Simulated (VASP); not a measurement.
Set up this calculation in VASP 6.6.1, as the native input.

| Item | Value |
| --- | --- |
| Task | single point |
| Functional | PBE-based screened hybrid |
| Potentials or basis | VASP PAW PBE potentials, release 64 (Te, Rb_sv) |
| Cutoff | 520 eV |
| k mesh | 2 × 2 × 2 |
| Occupations | gaussian, width 0.01 eV |
| Spin | no spin polarisation |
| Dipole correction | no |
| Exchange at q = 0 | truncated |
| Grid for exact exchange (PRECFOCK) | Normal |
| Share of exact exchange | 0.35 |
| Screening parameter | 0.2078 |
| Further INCAR settings | ALGO = Normal; EDIFF = 1e-07; NBANDS = 19 |

Crystal: Rb2Te.

```
Te Rb
1.0
     0.00000    4.27617    4.27617
     4.27617    0.00000    4.27617
     4.27617    4.27617    0.00000
Te Rb
1 2
Direct
  0.00000 0.00000 0.00000
  0.25000 0.25000 0.25000
  0.75000 0.75000 0.75000
```

The cell was built by a generator and needn't be a form met in nature.

One way to write it, as run:

POSCAR

```
Rb2Te
1.0
    0.0000000000      4.2761695333      4.2761695333
    4.2761695333      0.0000000000      4.2761695333
    4.2761695333      4.2761695333      0.0000000000
Te Rb
1 2
Direct
    0.0000000000      0.0000000000      0.0000000000
    0.2500000000      0.2500000000      0.2500000000
    0.7500000000      0.7500000000      0.7500000000
```

INCAR.step1

```
PREC = Accurate
ENCUT = 520
EDIFF = 1E-5
ISMEAR = 0
SIGMA = 0.01
LREAL = F
LASPH = T
NELM = 100
ALGO = Normal
ISIF = 2
LWAVE = T
LCHARG = F
GGA = PE
NBANDS = 19
```

INCAR.step2

```
PREC = Accurate
ENCUT = 520
EDIFF = 1E-7
ISMEAR = 0
SIGMA = 0.01
LREAL = F
LASPH = T
NELM = 100
ALGO = Normal
ISIF = 2
LWAVE = F
LCHARG = F
GGA = PE
LHFCALC = T
AEXX = 0.35
HFSCREEN = 0.2078
PRECFOCK = Normal
ISTART = 1
NBANDS = 19
```

KPOINTS

```
regular mesh
0
Gamma
  2 2 2
```

Potentials or basis: VASP PAW PBE potentials, release 64 (Te, Rb_sv).

Run with:

```sh
$ cat potpaw_PBE.64/Te/POTCAR potpaw_PBE.64/Rb_sv/POTCAR > POTCAR
$ cp INCAR.step1 INCAR
$ mpirun -np 1 vasp_std > vasp.out
$ cp INCAR.step2 INCAR
$ mpirun -np 1 vasp_std > vasp.out
```

Results of the run:

```json
{
  "Pressure": "0.0 GPa",
  "Band gap on the k mesh": "2.98 eV, indirect (least direct gap 3.18 eV)"
}
```

Caveat: the k mesh is coarse (spacing up to 0.64 Å⁻¹), so the values aren't converged; the PAW data sets were made with another functional, which shifts forces and pressure a little; spin-orbit coupling is left out, which moves the levels of the heavy elements.

Run time: 3.9 min on 1 thread of Intel(R) Xeon(R) 6975P-C (Granite Rapids), on a shared host, peak memory 0.41 GiB.
